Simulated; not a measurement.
## BaScIn: convergence with k mesh

BaScIn:

```xyz
3
Lattice="1.9973 1.1532 7.4425 -1.9973 1.1532 7.4425 0.0000 -2.3063 7.4425" Properties=species:S:1:pos:R:3 pbc="T T T"
Ba    0.0238    0.0650    6.0106
Sc    0.0296   -0.0084   16.4095
In    0.0483   -0.0213   22.2817
```

The cell was built by a generator and needn't be a form met in nature.

The cell isn't the ideal one: atoms moved at random, drawn with an rms of 0.05 Å.

| Quantity | Value |
| --- | --- |
| Program | unnamed code |
| Task | convergence study |
| Functional | PBE |
| Potentials or basis | built-in PAW |
| Cutoff | 420 eV (not typed: the program's choice for these potentials) |
| k mesh | 3 × 3 × 3 |
| Occupations | methfessel-paxton, width 0.05 eV |
| Spin | no spin polarisation |

These are the settings of the first run; the series varies k mesh, with any setting tied to it.

Hardware: 2 threads of Arm Neoverse V2 (shared host).

The values tried are 3 × 3 × 3, 4 × 4 × 4, 5 × 5 × 5, 6 × 6 × 6, 7 × 7 × 7, 9 × 9 × 9, 11 × 11 × 11, 13 × 13 × 13, loosest first. From which on does the energy stay within 1 meV/atom of the tightest run that finished?

From 7 × 7 × 7 on.

```tsv
k mesh	energy less the tightest run, at zero smearing (meV/atom)	pressure (GPa)	largest force (eV/Å)	SCF cycles	CPU time (s)	peak memory (GiB)
3 × 3 × 3	70.43	20.06	7.015	9	3.3	0.35
4 × 4 × 4	13.99	19.96	7.236	9	6.8	0.38
5 × 5 × 5	8.62	19.88	7.116	9	12	0.42
6 × 6 × 6	2.41	19.80	6.975	9	21	0.49
7 × 7 × 7	0.97	19.78	7.019	9	34	0.58
9 × 9 × 9	-0.22	19.80	6.954	9	71	0.88
11 × 11 × 11	-0.20	19.81	6.942	8	130	1.3
13 × 13 × 13	0.00	19.82	6.947	8	230	2
```

Against the tightest run, the pressure stays within 0.1 GPa from 5 × 5 × 5 on. Not settled before the last step: the largest force (to 0.005 eV/Å). Meshes of other sizes hit other points, so gaps and Fermi surfaces needn't settle smoothly. The tightest run that finished is the yardstick and may itself not be fully converged.

Spin-orbit coupling is left out, which matters for the levels of Ba.
